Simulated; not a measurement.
Predict the output of the script below (unnamed code's Python interface).

Script `prototypes_mnbe3.py`:
```python
"""Structural preference of MnBe3 among simple prototypes."""

import warnings

import dft as az
import numpy as np
import spglib
from tabulate import tabulate

SCF_TOL = 1e-05
K_SPACING = 0.26
FILLING = "fermi_dirac"
SIGMA = 0.1


def fe3al(a_site, b_site, a):
    return (
        az.Lattice.fcc(a)
        .space_group(225)
        .atom(a_site, [0, 0, 0])
        .atom(b_site, [0.5, 0.5, 0.5])
        .atom(b_site, [0.25, 0.25, 0.25])
        .primitive()
    )


def cu3au(a_site, b_site, a):
    return (
        az.Lattice.cubic(a)
        .space_group(221)
        .atom(a_site, [0, 0, 0])
        .atom(b_site, [0, 0.5, 0.5])
    )


def reo3(a_site, b_site, a):
    return (
        az.Lattice.cubic(a)
        .space_group(221)
        .atom(a_site, [0, 0, 0])
        .atom(b_site, [0.5, 0, 0])
    )


def solve(name, crystal):
    calc = (
        crystal.calculation()
        .functional(az.Functional.R2SCAN)
        .pseudopotentials("nc")
        .accuracy("low")
        .mixing("msr1", preconditioner="local_kerker")
        .scf(tolerance=SCF_TOL)
        .kpoints(spacing=K_SPACING)
        .occupations(FILLING, width=SIGMA)
        .spin("collinear")
        .stress()
        .band_table()
    )
    calc = calc.relax(force_tolerance=0.03, max_steps=40, cell=True)
    return calc.run(threads=1)


def volume_per_atom(outcome):
    return abs(np.linalg.det(outcome.lattice.cell_ang)) / len(outcome.lattice.sites)


def space_group(outcome):
    sites = outcome.report["lattice"]["sites"]
    kinds = sorted({site["symbol"] for site in sites})
    cell = (outcome.lattice.cell_ang, [site["position_frac"] for site in sites], [kinds.index(site["symbol"]) for site in sites])
    return spglib.get_spacegroup(cell, symprec=0.01)

# starting lattice constants are rough guesses; the relaxation finds the rest
warnings.simplefilter("ignore", az.DeckWarning)

phases = {}
phases["Fe3Al"] = fe3al("Mn", "Be", 5.16).moments(Mn=4.0)
phases["Cu3Au"] = cu3au("Mn", "Be", 3.25).moments(Mn=4.0)
phases["ReO3"] = reo3("Mn", "Be", 3.55).moments(Mn=4.0)

done = {}
for name, crystal in phases.items():
    try:
        done[name] = solve(name, crystal)
    except az.NonConvergedError as error:
        print(name, "did not converge:", str(error)[:120])

energy = {name: o.report["energy_sigma0_ev"] / len(o.lattice.sites) for name, o in done.items()}
lowest = min(energy.values())
rows = [(name, len(o.lattice.sites), 1000 * (energy[name] - lowest), volume_per_atom(o), space_group(o), abs(o.report["magnetization_mub"]) / len(o.lattice.sites)) for name, o in done.items()]
rows.sort(key=lambda row: row[2])
print(tabulate(rows, headers=["phase", "atoms", "dE (meV/atom)", "V (A^3/atom)", "space group", "M (muB/atom)"], floatfmt=".4f", tablefmt="plain"))
print("lowest in energy:", rows[0][0])
```

```console
$ python prototypes_mnbe3.py
phase      atoms    dE (meV/atom)    V (A^3/atom)  space group      M (muB/atom)
Cu3Au          4           0.0000          8.6321  Pm-3m (221)            0.3329
Fe3Al          4          89.0943          9.3084  Fm-3m (225)            0.7768
ReO3           4        1761.1809         20.2136  Pm-3m (221)            0.7894
lowest in energy: Cu3Au
```

Caveats:
- These settings explore the input space; cutoff and mesh may be short of convergence.
- The magnetic order follows from the starting moments and needn't be the lowest.
- Such functionals run on norm-conserving files made under PBE, which can move pressures by some GPa.
- For the metals among these phases the mesh is modest: differences between phases can be off by up to 40 meV an atom.
- The program warned that this SCF threshold is loose for forces or stresses.
- r2SCAN tends to overestimate the moments of itinerant magnets.
- The cells are built on prototypes, so most aren't the phase found in nature. Rows bear the name of their start, and a relaxation keeps or raises the symmetry. Differences under about 40 meV an atom lie within the error of mesh and functional.
- The script silences the warnings on its input, which a real study should read.
- Wall time of the script: 13 min on 1 thread of Arm Neoverse V1 (shared host), peak memory 1.1 GiB.
